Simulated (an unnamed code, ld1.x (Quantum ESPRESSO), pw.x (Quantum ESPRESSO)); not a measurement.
**pw.x on bcc Sr: one setting changed**

Potential: norm-conserving RRKJ (Kleinman–Bylander form), ld1.x (Quantum ESPRESSO) 7.5, PBE; core [Kr], reference 4d0 5s2 5p0; waves: 5p (bound, empty): rc 3.80 bohr; 4d (bound, empty): rc 2.50 bohr; 5s (bound): rc 3.15 bohr; local part: the s channel; core correction: Bessel-smoothed model core inside 1.60 bohr; rho0 0.001.

The reference run (k-mesh 10³, cutoffs 50/200 Ry, Fermi–Dirac 0.01 Ry, mixing_beta 0.4, conv_thr 1e-9, no spin) gives 0.09 GPa at 54.586 Å³/atom, where all-electron LAPW gives 0.01 GPa. This run, with its own iteration cap, changes tot_charge to -2, a wrong or extreme entry chosen on purpose.

```
&control
  calculation='scf', prefix='x', pseudo_dir='./', outdir='./tmp', tstress=.true., disk_io='none'
/
&system
  ibrav=0, nat=1, ntyp=1, ecutwfc=50, ecutrho=200, nbnd=8,
  occupations='smearing', smearing='fd', degauss=0.01, tot_charge=-2
/
&electrons
  conv_thr=1e-09, mixing_beta=0.4, electron_maxstep=70
/
ATOMIC_SPECIES
Sr 1.0 Sr.UPF
CELL_PARAMETERS angstrom
  -2.38968373 2.38968373 2.38968373
  2.38968373 -2.38968373 2.38968373
  2.38968373 2.38968373 -2.38968373
ATOMIC_POSITIONS crystal
Sr 0.0000 0.0000 0.0000
K_POINTS automatic
10 10 10 0 0 0
```

```bash
pw.x < Sr.scf.in > Sr.scf.out
```

**Question.** How does the run end?

**Answer.** It converges in 7 iterations; the free energy moves by +3.71 eV/atom and the pressure by +22.36 GPa. The cell is charged against a uniform background, so energy and pressure depend on the zero of the potential and are not those of the crystal.

```
Message from routine setup:
     using ibrav=0 with symmetry is DISCOURAGED, use correct ibrav instead
     lattice parameter (alat)  =       7.8217  a.u.
     unit-cell volume          =     368.3646 (a.u.)^3
     number of electrons       =         4.00
     number of Kohn-Sham states=            8
     kinetic-energy cutoff     =      50.0000  Ry
     charge density cutoff     =     200.0000  Ry
     scf convergence threshold =      1.0E-09
     Exchange-correlation= PBE
     number of k points=    47  Fermi-Dirac smearing, width (Ry)=  0.0100
     iteration #  1     ecut=    50.00 Ry     beta= 0.40
     total energy              =     -14.81752425 Ry
     estimated scf accuracy    <       0.00681824 Ry
     iteration #  2     ecut=    50.00 Ry     beta= 0.40
     total energy              =     -14.81765943 Ry
     estimated scf accuracy    <       0.00203337 Ry
     iteration #  3     ecut=    50.00 Ry     beta= 0.40
     total energy              =     -14.81790575 Ry
     estimated scf accuracy    <       0.00012477 Ry
     iteration #  4     ecut=    50.00 Ry     beta= 0.40
     c_bands:  1 eigenvalues not converged
     total energy              =     -14.81791540 Ry
     estimated scf accuracy    <       0.00000104 Ry
     iteration #  5     ecut=    50.00 Ry     beta= 0.40
     c_bands:  1 eigenvalues not converged
     total energy              =     -14.81791585 Ry
     estimated scf accuracy    <       0.00000002 Ry
     iteration #  6     ecut=    50.00 Ry     beta= 0.40
     total energy              =     -14.81791586 Ry
     estimated scf accuracy    <       0.00000001 Ry
     iteration #  7     ecut=    50.00 Ry     beta= 0.40
     the Fermi energy is     1.9593 ev
!    total energy              =     -14.81791587 Ry
     estimated scf accuracy    <          3.3E-11 Ry
     smearing contrib. (-TS)   =      -0.00735767 Ry
     The total energy is F=E-TS. E is the sum of the following terms:
     one-electron contribution =       2.56701641 Ry
     hartree contribution      =       0.00542664 Ry
     xc contribution           =     -15.77124032 Ry
     ewald contribution        =      -1.61176092 Ry
     convergence has been achieved in   7 iterations
          total   stress  (Ry/bohr**3)                   (kbar)     P=      224.46
     Message from routine punch:
     Nothing written, as per user request (disk_io='none')
```

The run took about 9.7 s on one core of a shared host (Neoverse-V1, 64 threads, 503 GiB, load 23).
